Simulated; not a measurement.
# MoSTe: the band gap up the ladder of functionals

The task here is to estimate one member of a computed series from the others.

Program: an electronic-structure code. PAW datasets, plane waves. Simulation only: spin-unpolarised, and no claim that this is the phase found in nature.

## The cell

The cell was relaxed beforehand with r2SCAN.

In-plane lattice: a = 3.368 Å, b = 3.368 Å, γ = 120.0°; thickness between the outer nuclei 3.35 Å. Mo has 3 S at 2.43 Å and 3 Te at 2.71 Å; S has 3 Mo at 2.43 Å; Te has 3 Mo at 2.71 Å.

As a file:

```xyz
3
Lattice="3.3676 0.0000 0.0000 -1.6838 2.9164 0.0000 0.0000 0.0000 31.0534" Properties=species:S:1:pos:R:3 pbc="T T F"
Mo    0.0000    1.9443    9.1398
S     1.6838    0.9721   10.6043
Te    1.6838    0.9721    7.2559
```
Two periodic directions, a and b.

The first run:

input.yaml

```yaml
crystal:
  lattice:
    - [3.3675647876, 0.0, 0.0]
    - [-1.6837823938, 2.916396655, 0.0]
    - [0.0, 0.0, 31.0533502432]
  atoms:
    - { symbol: Mo, position: [0.3333333333, 0.6666666667, 0.294325042] }
    - { symbol: S, position: [0.6666666667, 0.3333333333, 0.3414879611] }
    - { symbol: Te, position: [0.6666666667, 0.3333333333, 0.2336583998] }
  periodic: [true, true, false]
kpoints:
  mp_grid: { grid: [12, 12, 1] }
  band_path:
    path:
      - [0, 0, 0]
      - [0.5, 0, 0]
      - [0.3333333333333, 0.3333333333333, 0]
      - [0, 0, 0]
    npoints: 10
hamiltonian:
  xc: pbe
scf:
  occupations: { method: fermi_dirac, width: 0.02 }
  n_extra_bands: 4
output:
  forces: true
  stress: true
  eigenvalues: true
```

Command:

```console
$ dft run input.yaml --threads 2 --pin off --max-ram 18432MiB --backend cpu --events-out ev --progress --plain --runs-dir out
```

Steps of the session up to this table: PBE band path; r2SCAN; HSE06; Single point with PBE+SOC; PBE0 at the same geometry; LDA; HSE06+SOC at the same geometry; Single point with r2SCANh; LC-ωPBE.

One of the session's tables, all rows but one given; the rest of the session is left out.

```
    level  gap (eV)
      PBE      0.96
   r2SCAN      1.03
    HSE06      1.42
  PBE+SOC      0.94
     PBE0      2.09
      LDA      0.94
HSE06+SOC      1.38
  r2SCANh         ?
  LC-ωPBE      5.34
```

**Question.** Estimate the row for r2SCANh.

**Answer.** gap (eV): 1.47. In the column «gap (eV)» it lies between HSE06 (1.42) and PBE0 (2.09).

Meshes: PBE 12×12×1, r2SCAN 12×12×1, HSE06 6×6×1, PBE+SOC 12×12×1, PBE0 6×6×1, LDA 12×12×1, HSE06+SOC 6×6×1, r2SCANh 6×6×1, LC-ωPBE 6×6×1.

What this shows: The gap runs from 0.94 eV (LDA) to 5.34 eV (LC-ωPBE). PBE reaches 68 % of the HSE06 value, and r2SCAN 73 %. PBE0 lies 0.67 eV above HSE06, which differs from it by screening the long-range exchange.

To keep in mind: Warnings in the runs' records: stress scf threshold loose, stress exchange threshold loose.

Wall-clock times with 3 atoms in the input, where recorded: LDA single point, 6.4 s; PBE band structure, 7.4 s; r2SCAN single point, 14 s. They ran on 2 threads (processor not recorded). The times give a sense of scale, and aren't a controlled comparison. The program was a development build.
